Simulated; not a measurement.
## Structure relaxation of Ti3Ga

The calculation used DFT r2SCAN, scalar-relativistic, plane waves, PAW. Cutoff 500 eV, Γ-centred k mesh, Gaussian smearing, no spin polarisation in the final step.

The start puts Ti3Ga on the BiF3 (D0_3) structure type (Fm-3m, No. 225), with Ga in place of Bi, Ti in place of F, at a guessed volume.

```xyz
4
Lattice="0.0000 3.2637 3.2637 3.2637 0.0000 3.2637 3.2637 3.2637 0.0000" Properties=species:S:1:pos:R:3 pbc="T T T"
Ti    3.2637    3.2637    3.2637
Ti    1.6318    1.6318    1.6318
Ti    4.8955    4.8955    4.8955
Ga    0.0000    0.0000    0.0000
```

Cell and atoms relax at zero pressure; the relaxation can't lower the symmetry of the start. After a coarse first stage the cell is made exact in the group found at 0.06 Å.

The zero of energy is the elements' standard structures at the same level; no fitted shifts are applied.

**Question.** Describe the relaxed structure.

**Answer.** It keeps Fm-3m (No. 225). The result has the BiF3 (D0_3) structure. Conventional cell: a = 6.368 Å. Ti on Wyckoff site b (1 atom of the primitive cell) is coordinated by 8 Ti at 2.76 Å and 6 Ga at 3.18 Å; around Ti on Wyckoff site c (2 atoms of the primitive cell) lie 4 Ga at 2.76 Å, 4 Ti at 2.76 Å and 6 Ti at 3.18 Å; Ga is coordinated by 8 Ti at 2.76 Å and 6 Ti at 3.18 Å.

Space group Fm-3m (No. 225). a = 6.368 Å, b = 6.368 Å, c = 6.368 Å, α = 90.00°, β = 90.00°, γ = 90.00°
```json
{"atom": "Ti", "site": "4b", "symmetry": "m-3m", "x": "0.5000", "y": "0.0000", "z": "0.0000"}
{"atom": "Ti", "site": "8c", "symmetry": "-43m", "x": "0.2500", "y": "0.7500", "z": "0.7500"}
{"atom": "Ga", "site": "4a", "symmetry": "m-3m", "x": "0.0000", "y": "0.0000", "z": "0.0000"}
```

**Question.** What are its volume, energy, density and gap?

**Answer.** The volume per atom is 16.14 Å³ and the density is 5.49 g/cm³. The energy over the elements is -0.19 eV/atom and the gap on the 12×12×12 mesh is 0 eV (a metal).

The final run used a 12×12×12 mesh on its 4-atom cell and 0.10 eV smearing. For metals, differences of a few meV/atom aren't resolved. Symmetry constrained the relaxation, so the result can be a saddle point. The steps took about 60 core-seconds in all.

Cost: 4 runs of about 1 core-minutes in all, on Intel Xeon Platinum 8375C (Ice Lake) (shared hosts).